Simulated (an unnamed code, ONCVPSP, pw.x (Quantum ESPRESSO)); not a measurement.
## What a changed setting does to a pw.x run (bcc Ra)

Potential: optimised norm-conserving Vanderbilt (ONCV), ONCVPSP 4.0.1.1 (patched build), PBEsol; core [Xe] 4f14 5d10, reference 6s2 6p6 7s2; waves: 6s+7s: rc 2.75 bohr, ncon 3, nbas 6, qcut 3.6 1/bohr, 2 projectors; 6p: rc 3.40 bohr, ncon 4, nbas 8, qcut 5 1/bohr, 1 projector; d scattering state at 0.06 Ha: rc 3.10 bohr, ncon 4, nbas 7, qcut 2.7 1/bohr, 2 projectors, debl 3.5 Ha; f scattering state at 0.05 Ha: rc 2.85 bohr, ncon 4, nbas 8, qcut 4.3 1/bohr, 2 projectors, debl 2.1 Ha; local part: polynomial inside 2.55 bohr (lpopt 5, dvloc0 4 Ha); core correction: none. In the d channel the program set the typed energies aside and used 0.050, 3.550 Ha.

The reference run (k-mesh 9³, cutoffs 35/140 Ry, Fermi–Dirac 0.01 Ry, mixing_beta 0.4, conv_thr 1e-9, no spin) gives -0.37 GPa at 68.232 Å³/atom, where all-electron LAPW gives -0.37 GPa. This run, with its own iteration cap, changes smearing to mv.

```
&control
  calculation='scf', prefix='x', pseudo_dir='./', outdir='./tmp', tstress=.true., disk_io='none'
/
&system
  ibrav=0, nat=1, ntyp=1, ecutwfc=35, ecutrho=140, nbnd=12,
  occupations='smearing', smearing='mv', degauss=0.01
/
&electrons
  conv_thr=1e-09, mixing_beta=0.4, electron_maxstep=60
/
ATOMIC_SPECIES
Ra 1.0 Ra.UPF
CELL_PARAMETERS angstrom
  -2.57420247 2.57420247 2.57420247
  2.57420247 -2.57420247 2.57420247
  2.57420247 2.57420247 -2.57420247
ATOMIC_POSITIONS crystal
Ra 0.0000 0.0000 0.0000
K_POINTS automatic
9 9 9 0 0 0
```

```bash
pw.x < Ra.scf.in > Ra.scf.out
```

Task: How does the run end?

Result: It converges in 7 iterations; the free energy moves by +35.5 meV/atom and the pressure by -0.01 GPa. This scheme is built to cancel the term in the square of the width that Fermi–Dirac smearing leaves in the F of a metal.

```
Message from routine setup:
     using ibrav=0 with symmetry is DISCOURAGED, use correct ibrav instead
     lattice parameter (alat)  =       8.4256  a.u.
     unit-cell volume          =     460.4524 (a.u.)^3
     number of electrons       =        10.00
     number of Kohn-Sham states=           12
     kinetic-energy cutoff     =      35.0000  Ry
     charge density cutoff     =     140.0000  Ry
     scf convergence threshold =      1.0E-09
     Exchange-correlation= PBESOL
     number of k points=    35  Marzari-Vanderbilt smearing, width (Ry)=  0.0100
     iteration #  1     ecut=    35.00 Ry     beta= 0.40
     c_bands:  1 eigenvalues not converged
     c_bands:  1 eigenvalues not converged
     c_bands:  1 eigenvalues not converged
     c_bands:  1 eigenvalues not converged
     total energy              =     -49.13271559 Ry
     estimated scf accuracy    <       0.00164162 Ry
     iteration #  2     ecut=    35.00 Ry     beta= 0.40
     total energy              =     -49.13276626 Ry
     estimated scf accuracy    <       0.00033124 Ry
     iteration #  3     ecut=    35.00 Ry     beta= 0.40
     c_bands:  1 eigenvalues not converged
     c_bands:  1 eigenvalues not converged
     total energy              =     -49.13281931 Ry
     estimated scf accuracy    <       0.00002553 Ry
     iteration #  4     ecut=    35.00 Ry     beta= 0.40
     total energy              =     -49.13282141 Ry
     estimated scf accuracy    <       0.00000013 Ry
     iteration #  5     ecut=    35.00 Ry     beta= 0.40
     total energy              =     -49.13282182 Ry
     estimated scf accuracy    <       0.00000001 Ry
     iteration #  6     ecut=    35.00 Ry     beta= 0.40
     total energy              =     -49.13282182 Ry
     estimated scf accuracy    <       0.00000005 Ry
     iteration #  7     ecut=    35.00 Ry     beta= 0.40
     the Fermi energy is     5.8918 ev
!    total energy              =     -49.13282183 Ry
     estimated scf accuracy    <          5.7E-11 Ry
     smearing contrib. (-TS)   =       0.00003810 Ry
     The total energy is F=E-TS. E is the sum of the following terms:
     one-electron contribution =     -12.82031545 Ry
     hartree contribution      =       7.90341239 Ry
     xc contribution           =      -6.81020825 Ry
     ewald contribution        =     -37.40574863 Ry
     convergence has been achieved in   7 iterations
          total   stress  (Ry/bohr**3)                   (kbar)     P=       -3.85
     Message from routine punch:
     Nothing written, as per user request (disk_io='none')
```

The run took about 13 s on one core of a shared host (Neoverse-N1, 64 threads, 124 GiB, load 55).

The version of Quantum ESPRESSO was 7.5.
